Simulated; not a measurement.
Level of theory: DFT PBE, scalar-relativistic, plane waves, PAW. All cells share a 420 eV cutoff and Γ-centred k meshes spaced at most about 0.3 Å⁻¹ (about 0.25 or finer for metals, 2π included). No spin polarisation.

These are static total energies at zero pressure.

Compare these two cells of SiBi₂Te₅, each relaxed at this level.

A.

Space group P4mm (No. 99). a = 7.364 Å, b = 7.364 Å, c = 6.945 Å, α = 90.00°, β = 90.00°, γ = 90.00°
| atom | site | symmetry | x | y | z |
| --- | --- | --- | --- | --- | --- |
| Si | 1a | 4mm | 0.0000 | 0.0000 | 0.0329 |
| Bi | 2c | 2mm. | 0.5000 | 0.0000 | 0.9068 |
| Te | 4d | ..m | 0.2494 | 0.2494 | 0.1392 |
| Te | 1a | 4mm | 0.0000 | 0.0000 | 0.6772 |

B.

Space group I4mm (No. 107). a = 8.021 Å, b = 8.021 Å, c = 8.470 Å, α = 90.00°, β = 90.00°, γ = 90.00°
```tsv
atom	site	symmetry	x	y	z
Si	2a	4mm	0.0000	0.0000	0.0184
Bi	4b	2mm.	0.0000	0.5000	0.2887
Te	8c	..m	0.7354	0.2646	0.4497
Te	2a	4mm	0.0000	0.0000	0.3285
```

Task: Which form is favoured at zero pressure, and by what margin per atom?

Result: B is lower, by 19 meV/atom. A has space group P4mm (No. 99), 47.1 Å³/atom and no gap on its mesh; B has space group I4mm (No. 107), 34.1 Å³/atom and no gap. Counting Te atoms around Bi and Si (those within 1.25 times the shortest such distance or 1.15 times the sum of covalent radii, 1.27 where that leaves under three; a plus sign parts nearer from farther groups), A has Si 1+4, Bi 4 and B has Si 5, Bi 4. Even the lower one lies +0.07 eV/atom against the reference forms of the elements (uncorrected), so neither is stable at this level. Both come from invented guesses.

The k mesh leaves some 4 meV/atom of noise in the energy of each metallic cell. No dispersion correction is applied, so the spacing and binding between layers, chains or molecules are poorly described (P4mm), and this can change margins and order among such cells. These runs have no spin–orbit coupling, which can matter for Bi and Te. The zero gap of P4mm may come from the functional, which often closes small gaps. Cells relaxed within their symmetry can be saddle points.
